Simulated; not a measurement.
# What DFT gives for TaCuN$_{2}$

```
Ta Cu N
1.0
     3.08452    0.00000    0.00000
     0.11067    6.12989    0.00000
     0.00000    0.00000   12.97660
Ta Cu N
1 1 2
Direct
  0.03877 0.64184 0.17897
  0.54281 0.09622 0.18175
  0.04946 0.66821 0.01317
  0.55371 0.44430 0.13008
```

Single point with PBE, with U_eff = 6.82 eV on Cu d (all-electron-ortho-atomic projectors), spin-orbit coupling. Cutoff 420 eV, PAW datasets, 6×3×1 (shifted by 0, 0.5, 0 steps) k mesh, fermi-dirac filling (width 0.1 eV).

Magnetic state (reached from a saved solution, and it need not be the lowest): N3 along (-0.03, 0.06, 1.00).

**Forces.** The largest is on Ta1: 7.36 eV/Å, components (0.07, -2.70, -6.85). It makes 60° with the line to a nearest neighbour, N4 at 2.04 Å.
**Moments.** N3 1.51 μB of spin moment in Bader basins; net size 1.48 μB a cell.
**Electronic structure.** It is a metal, with about 2.8 states/eV a cell as the mean within 0.25 eV of the Fermi level, mostly Ta d (44 %) and N p (31 %).
**Charges.** Bader charges in e: Ta +1.57, Cu +0.02, N -1.16 to -0.42. In the mean Ta gives up most and N takes most.

Origin: a slab in vacuum, so it need not be a known compound. Caveats: the exchange-correlation potential is rough where the density is thin; the k mesh is coarse if the cell is a metal; atoms or cell far from equilibrium; the SCF threshold is loose for a stress; stress is the mean over slab and vacuum.

Timing: the run behind this (4 atoms in its input) took 66 s on 2 threads (processor not recorded). Command: `dft run input.yaml --threads 2 --pin off --max-ram 5120MiB --backend cpu --events-out ev --progress --plain --runs-dir out`. The program was a development build.
